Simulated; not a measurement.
Input deck for the program, then the block of the output on the nuclei.

The cell is an entry of the Crystallography Open Database (COD), ions relaxed with PBE at fixed cell.

```yaml
crystal:
  lattice:
    - [0.0, 4.297, 4.432]
    - [2.515, 0.0, 4.432]
    - [2.515, 4.297, 0.0]
  atoms:
    - { symbol: Ti, position: [0.0, 0.0, 0.0] }
    - { symbol: Ti, position: [0.25, 0.25, 0.25] }
    - { symbol: Ge, position: [0.6699855152, 0.6699855152, 0.3300144848] }
    - { symbol: Ge, position: [0.3300144848, 0.3300144848, 0.6699855152] }
    - { symbol: Ge, position: [0.5800144848, 0.5800144848, 0.9199855152] }
    - { symbol: Ge, position: [0.9199855152, 0.9199855152, 0.5800144848] }
kpoints:
  mp_grid: { grid: [12, 12, 12] }
scf:
  occupations: { method: fermi_dirac, width: 0.05 }
hamiltonian:
  xc: pbesol
  pseudopotentials: { kind: paw }
output:
  forces: true
  stress: true
  populations: true
  efg:
    quadrupole_moments_barn: { Ti: 0.247, Ge: -0.196 }
    contact_densities: true
  write_density: true
  write_potential: true
  elf: true
  volumetric_format: npy
```

```sh
dft run input.yaml --threads 1 --pin off --max-ram 3072MiB --backend cpu --events-out ev --progress --plain --runs-dir out
```

Of the output, the block on the nuclei alone is shown; the set-up, the SCF iterations, energies, forces and stress are cut. One atom of each set with nearly equal values is shown.

```
--- PAW observables at the nuclei: V_zz in 10²¹ V/m², potentials from the cell's mean, atoms counted from 1 ---
  atom   1  Ti V_zz =    -3.248752   η = 0.6608   by run symmetry: allowed   C_q = -19.4030 MHz
            electrostatic potential = -2532.242780 V   contact ρ = 56634.078592 e/Å³
  atom   3  Ge V_zz =   -11.923330   η = 0.2534   by run symmetry: allowed   C_q = +56.5077 MHz
            electrostatic potential = -4327.059649 V   contact ρ = 209855.334587 e/Å³
```

The run took 89 s of wall time (84 s of CPU time) and 1.1 GiB at its peak, on 1 thread of Intel Xeon Platinum 8488C (Sapphire Rapids) (x86_64; 16 cores open to the job, memory cap 3.0 GiB, no GPU), a shared host with a load of 0.4 a core.

At this cell the PBEsol pressure is -2.0 GPa (principal stresses up to 8 GPa in size), so it isn't the equilibrium cell of PBEsol. With no gap above 0.1 eV, as in a metal, the gradients converge slowly in k; expect changes of a tenth or more on a denser mesh.
